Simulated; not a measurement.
# What settings do to one calculation: Si started on an O site in cubic perovskite SrZrO3, 40 atoms, charge 0

unnamed code (PAW, plane waves), atoms fixed. The base input:

```yaml
crystal:
  lattice:
    - [8.260000, 0.000000, 0.000000]
    - [0.000000, 8.260000, 0.000000]
    - [0.000000, 0.000000, 8.260000]
  atoms:
    - { symbol: Sr, position: [0.998334, 0.006158, 0.999390] }
    - { symbol: Sr, position: [0.996002, 0.996392, 0.501651] }
    - { symbol: Sr, position: [0.995153, 0.499768, 0.995148] }
    - { symbol: Sr, position: [0.996377, 0.495237, 0.506952] }
    - { symbol: Sr, position: [0.502351, 0.006610, 0.002140] }
    - { symbol: Sr, position: [0.496520, 0.997000, 0.493551] }
    - { symbol: Sr, position: [0.504901, 0.491651, 0.998379] }
    - { symbol: Sr, position: [0.496562, 0.504213, 0.509925] }
    - { symbol: Zr, position: [0.251699, 0.244778, 0.250948] }
    - { symbol: Zr, position: [0.249350, 0.251303, 0.750879] }
    - { symbol: Zr, position: [0.243779, 0.752104, 0.247887] }
    - { symbol: Zr, position: [0.251012, 0.753779, 0.747296] }
    - { symbol: Zr, position: [0.748351, 0.251747, 0.250214] }
    - { symbol: Zr, position: [0.747273, 0.246656, 0.746086] }
    - { symbol: Zr, position: [0.760415, 0.748551, 0.246827] }
    - { symbol: Zr, position: [0.757804, 0.756410, 0.745382] }
    - { symbol: O, position: [0.250158, 0.246988, 0.998310] }
    - { symbol: O, position: [0.240555, 0.748540, 0.008893] }
    - { symbol: O, position: [0.251495, 0.753124, 0.494158] }
    - { symbol: O, position: [0.751374, 0.247102, 0.001752] }
    - { symbol: O, position: [0.746077, 0.255155, 0.503883] }
    - { symbol: O, position: [0.756417, 0.745842, 0.994163] }
    - { symbol: O, position: [0.752698, 0.754310, 0.502128] }
    - { symbol: O, position: [0.991401, 0.246132, 0.251645] }
    - { symbol: O, position: [0.999991, 0.251135, 0.746028] }
    - { symbol: O, position: [0.005858, 0.754111, 0.254273] }
    - { symbol: O, position: [0.997180, 0.749942, 0.755747] }
    - { symbol: O, position: [0.502851, 0.255295, 0.250979] }
    - { symbol: O, position: [0.500266, 0.244505, 0.745384] }
    - { symbol: O, position: [0.509509, 0.756267, 0.254850] }
    - { symbol: O, position: [0.498995, 0.748656, 0.751645] }
    - { symbol: O, position: [0.246986, 0.005625, 0.248321] }
    - { symbol: O, position: [0.254384, 0.008076, 0.754420] }
    - { symbol: O, position: [0.247584, 0.497922, 0.248238] }
    - { symbol: O, position: [0.251144, 0.497093, 0.736218] }
    - { symbol: O, position: [0.742060, 0.999899, 0.247963] }
    - { symbol: O, position: [0.755519, 0.994680, 0.754100] }
    - { symbol: O, position: [0.758389, 0.490116, 0.245422] }
    - { symbol: O, position: [0.750674, 0.496498, 0.750279] }
    - { symbol: Si, position: [0.241642, 0.248036, 0.503179] }
  symmetry: { detect: false }
kpoints:
  mp_grid: { grid: [1, 1, 1], shift: [0.25, 0.25, 0.25] }
hamiltonian:
  xc: pbesol
scf:
  occupations: { method: fermi_dirac, width: 0.01 }
output:
  forces: true
  eigenvalues: true
  stress: true
  populations: true
  eigenstates: { kpoints: [[0.25, 0.25, 0.25]], e_range: [-6.0, 6.0], localisation: true }
```

Command:

```sh
dft run in.yaml --threads 7 --pin off --max-ram 13300MiB --runs-dir r --events-out ev --progress --plain
```

It converged in 8 iterations and 11 s of wall time on 7 threads of a Neoverse-V2 processor, on a host shared with other runs; peak host memory 1.3 GiB; largest force component 7.89 eV/Å, pressure 5.39 GPa. The cutoff was the default, 420 eV. The base isn't a converged reference: it has few k points, and its atoms are unrelaxed. Each run below changes the keys shown and caps the iterations.

```tsv
run	changed	ending	iterations	free energy less the base (meV per atom)	rms change of forces (eV/Å)	change of pressure (GPa)	wall time (s, shared host)
1	max_iter 60, total_charge 1	converged	13	other zero	0.606	1.50	4.3 CPU
2	mixing beta 0.03, n_extra_bands 4, max_iter 90	converged	11	0.0	0.000	0.00	3.7 CPU
3	dr2_threshold 1e-09, ecutrho_ratio 8, max_iter 70	converged	10	0.0	0.000	0.00	4.4 CPU
4	n_extra_bands 4, width 0.1 eV, initial_magnetization 1, max_iter 60	converged	19	-0.8	0.075	0.20	14 CPU
5	xc pbe0, max_iter 90	converged	23	other zero	0.097	1.02	77 CPU
6	ecutwfc 120 eV, max_iter 80, k points a 2×2×1 mesh centred on Γ	converged	14	25155.6	1.231	7.85	1.9 CPU
7	mixing beta 0.01, ecutrho_ratio 8, max_iter 70, k points a 2×2×2 mesh centred on Γ	converged	13	4.0	0.381	0.94	14 CPU
8	width 0.2 eV, max_iter 50	converged	8	-5.2	0.223	0.59	3.8 CPU
9	mixing beta 0.01, ecutrho_ratio 8, max_iter 100	converged	11	0.0	0.000	0.00	4.7 CPU
10	dispersion d4, max_iter 70	converged	8	other zero	0.005	-1.30	4.1 CPU
```

«Other zero»: another functional, charge or dispersion term moves the zero of energy, so the difference says nothing of accuracy.

Runs with exact exchange count the iterations of all their loops.

Which changes leave the result alone, and which of the same physical model moves the forces most?

The forces move by under 0.002 eV/Å in runs 2, 3, 9. Run 6 (ecutwfc 120 eV, max_iter 80, k points a 2×2×1 mesh centred on Γ) moves them most among the runs with the same functional, charge and dispersion term, by 1.231 eV/Å.
